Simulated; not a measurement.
The calculation used DFT PBE, scalar-relativistic, plane waves, PAW. All cells share a 420 eV cutoff and Γ-centred k meshes spaced at most about 0.3 Å⁻¹ (about 0.25 or finer for metals, 2π included). No spin polarisation.

Temperature and zero-point effects are left out.

Compare these two cells of As₂Pb, each relaxed at this level.

A.

```yaml
crystal:
  lattice:
    - [3.80314, 0.00000, 0.00000]
    - [0.00000, 3.80314, 0.00000]
    - [0.00000, 0.00000, 10.49905]
  atoms:
    - { symbol: As, position: [0.00000, 0.00000, 0.00000] }
    - { symbol: As, position: [0.50000, 0.50000, 0.00000] }
    - { symbol: As, position: [0.50000, 0.00000, 0.54321] }
    - { symbol: As, position: [0.00000, 0.50000, 0.45679] }
    - { symbol: Pb, position: [0.50000, 0.00000, 0.25441] }
    - { symbol: Pb, position: [0.00000, 0.50000, 0.74559] }
```

B.

```yaml
crystal:
  lattice:
    - [4.66485, 0.00000, 0.00000]
    - [-2.33243, 4.03988, 0.00000]
    - [0.00000, 0.00000, 3.99573]
  atoms:
    - { symbol: As, position: [0.33333, 0.66667, 0.50000] }
    - { symbol: As, position: [0.66667, 0.33333, 0.50000] }
    - { symbol: Pb, position: [0.00000, 0.00000, 0.00000] }
```

Question: Which is lower in energy, and by how much?

Answer: A is lower, by 82 meV/atom. A has space group P4/nmm (No. 129), 25.3 Å³/atom and no gap on its mesh; B has the AlB2 type, space group P6/mmm (No. 191), 25.1 Å³/atom and no gap. Counting As atoms around Pb (those within 1.25 times the shortest such distance or 1.15 times the sum of covalent radii; the shortest distance is added where it is long for a bond), A has Pb 9 and B has Pb 12 from 3.4 Å. Even the lower one lies +0.14 eV/atom against the reference forms of the elements (uncorrected), so neither is stable at this level. In A, As on a site of symmetry -4m2 has 4 As at 2.69 Å and 4 Pb at 3.28 Å; around As on a site of symmetry 4mm lie 4 As at 2.84 Å, 1 Pb at 3.03 Å and 4 Pb at 3.43 Å; Pb has 1 As at 3.03 Å, 8 As at 3.28–3.43 Å and 4 Pb at 3.80 Å. In B, As has 3 As at 2.69 Å and 6 Pb at 3.35 Å; Pb is surrounded by 12 As at 3.35 Å. Both come from invented guesses.

These runs have no spin–orbit coupling, which can matter for Pb. Cells relaxed within their symmetry can be saddle points.
